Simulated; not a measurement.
All numbers below come from DFT PBE, scalar-relativistic, plane waves, PAW. All cells share a 420 eV cutoff and Γ-centred k meshes spaced about 0.3 Å⁻¹ or finer (0.25 for metals, 2π included). Collinear spin where magnetic atoms keep a moment.

These are static total energies at zero pressure.

Compare these two cells of OsBr₄, each relaxed at this level.

A. (ferromagnetic moments up to 1.1 μB)

```yaml
crystal:
  lattice:
    - [4.45676, -5.17196, 0.00000]
    - [4.45676, 5.17196, 0.00000]
    - [0.00000, 0.00000, 3.82308]
  atoms:
    - { symbol: Os, position: [0.50000, 0.50000, 0.50000] }
    - { symbol: Br, position: [0.77296, 0.77296, 0.50000] }
    - { symbol: Br, position: [0.22704, 0.22704, 0.50000] }
    - { symbol: Br, position: [0.66168, 0.33832, 0.00000] }
    - { symbol: Br, position: [0.33832, 0.66168, 0.00000] }
```

B. (no moments)

```yaml
crystal:
  lattice:
    - [-4.07125, 4.07125, 4.07125]
    - [4.07125, -4.07125, 4.07125]
    - [4.07125, 4.07125, -4.07125]
  atoms:
    - { symbol: Os, position: [0.00000, 0.00000, 0.00000] }
    - { symbol: Br, position: [0.66743, 0.66743, 0.66743] }
    - { symbol: Br, position: [0.00000, 0.00000, 0.33257] }
    - { symbol: Br, position: [0.00000, 0.33257, 0.00000] }
    - { symbol: Br, position: [0.33257, 0.00000, 0.00000] }
```

**Question.** Which form is favoured at zero pressure, and by what margin per atom?

**Answer.** A is lower, by 214 meV/atom. A has space group Cmmm (No. 65), 35.2 Å³/atom and a gap of 0.33 eV on its mesh; B has space group I-43m (No. 217), 54.0 Å³/atom and a gap of 0.70 eV. Counting Br atoms around Os (those within 1.25 times the shortest such distance or 1.15 times the sum of covalent radii), A has Os 6 and B has Os 4. Their magnetic states differ too, which can make part of the margin. In A, around Os lie 6 Br at 2.43–2.54 Å; Br on a site of symmetry 2mm has 1 Os at 2.43 Å; Br on a site of symmetry m2m has 2 Os at 2.54 Å. In B, around Os lie 4 Br at 2.35 Å; Br has 1 Os at 2.35 Å. Both come from trial cells of a structure search.

No dispersion correction is applied, so the spacing and binding between layers, chains or molecules are poorly described (Cmmm, I-43m), and this can change margins and order among such cells. Spin–orbit coupling, which can matter for Os, is left out. Kohn–Sham gaps at this level usually fall short of measured ones. Another magnetic order may lie lower. Trial moments fell under 0.15 μB along the way in I-43m; another start might hold them. Small gaps are read on the mesh alone, and bands can cross between its points. Cells relaxed within their symmetry can be saddle points.

Time and hardware: 3 of the runs behind this (PBE cell relaxation; inputs of 5 atoms) took 19 s to 15 min of wall time each, on one thread of Arm Neoverse V2. Launch command: `dft run input.yaml --threads 1 --pin off --max-ram 2560MiB --backend cpu --events-out ev --progress --plain --runs-dir out`. The hosts were shared, and the program was a development build.
